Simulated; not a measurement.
A crystal relaxed with r2SCAN in a plane-wave code has space group I-42m (No. 121) and a = 5.509 Å, c = 10.940 Å.

| atom | site | x | y | z |
| --- | --- | --- | --- | --- |
| B | 4d | 0.0000 | 0.5000 | 0.2500 |
| Sb | 8i | 0.2270 | 0.7730 | 0.3672 |
| B | 2b | 0.5000 | 0.5000 | 0.0000 |
| Xx | 2a | 0.0000 | 0.0000 | 0.0000 |

With r2SCAN the gap is 0.44 eV and direct, at Γ. The HSE06 gap is direct at Γ: 0.83 eV. PBE gives a direct gap of 0.32 eV at Γ. Meshes: r2SCAN 6×6×6, HSE06 4×4×4, PBE 6×6×6.

Question: Which element is Xx?
A. In
B. Al
C. Ga
D. Tl

Answer: B. Xx is Al: an ordered 8-atom cell of AlB₃Sb₄ on the zincblende lattice (I-42m). B has 4 Sb at 2.34 Å; Sb has 3 B at 2.29–2.34 Å and 1 Al at 2.58 Å; B has 4 Sb at 2.29 Å; Al has 4 Sb at 2.58 Å.

No spin polarisation. The prototype was imposed, so other structures may be more stable.

No spin-orbit coupling is included; it can move band edges with weight on the heavy atoms by tenths of an eV.

The meshes of the hybrids are coarse, so their gaps aren't converged to the digits shown.

Run times: 6 timed runs behind this (inputs of 8 atoms) needed 14 s to 2.7 min of wall time each (median 46 s), on 4 threads of Arm Neoverse V1. Of these: PBE band structure, 14 s; HSE06 single point, 2.7 min. The times give a sense of scale, and aren't a controlled comparison. The hosts were shared, and the program was a development build.
